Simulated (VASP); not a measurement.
Sr3Ti2O7: work function with LDA

Slab: Sr3Ti2O7, a slab with vacuum.

```
Sr O Ti
1.0
     3.86011    0.00000    0.00000
     0.00000    3.86011    0.00000
     0.00000    0.00000   29.38689
Sr O Ti
3 7 2
Direct
  0.00000 0.00000 0.37509
  0.00000 0.00000 0.50000
  0.00000 0.00000 0.62491
  0.50000 0.50000 0.36797
  0.00000 0.50000 0.43402
  0.50000 0.00000 0.43402
  0.50000 0.50000 0.50000
  0.00000 0.50000 0.56598
  0.50000 0.00000 0.56598
  0.50000 0.50000 0.63203
  0.50000 0.50000 0.43273
  0.50000 0.50000 0.56727
```

The cell was built by a generator and needn't be a form met in nature.

```yaml
Program: VASP 6.6.1
Task: work function
Functional: LDA
Potentials_or_basis: VASP PAW LDA potentials, release 64 (Sr_sv, O, Ti_sv)
Cutoff: 520 eV
k_mesh: 9 × 9 × 1
Occupations: gaussian, width 0.05 eV
Spin: no spin polarisation
Dipole_correction: yes
Further_INCAR_settings: ALGO = Normal; EDIFF = 1e-07
```

```yaml
Largest_force: 0.015 eV/Å
Band_gap_on_the_k_mesh: 1.92 eV, indirect (least direct gap 2.10 eV)
Ionisation_potential_of_the_upper_face: 4.39 eV
```

Forces on the atoms (eV/Å):
```
Sr   0.000  0.000  0.009
Sr   0.000  0.000  0.000
Sr   0.000  0.000 -0.009
O    0.000  0.000  0.012
O    0.000  0.000 -0.004
O    0.000  0.000 -0.004
O    0.000  0.000  0.000
O    0.000  0.000  0.004
O    0.000  0.000  0.004
O    0.000  0.000 -0.012
Ti   0.000  0.000 -0.015
Ti   0.000  0.000  0.015
```

Levels at points of the mesh, in eV from the valence-band top:
| k point | band 44 | band 45 | band 46 | band 47 | band 48 | band 49 | band 50 | band 51 | band 52 | band 53 |
| --- | --- | --- | --- | --- | --- | --- | --- | --- | --- | --- |
| (0.00, 0.00, 0.00) | -0.64 | -0.64 | -0.32 | -0.18 | -0.18 | 1.92 | 2.00 | 2.80 | 2.80 | 3.20 |

Run time: 2.9 min on 4 MPI ranks on AMD EPYC 9R14 (Zen 4), with other jobs on the host, peak memory 0.56 GiB a rank.
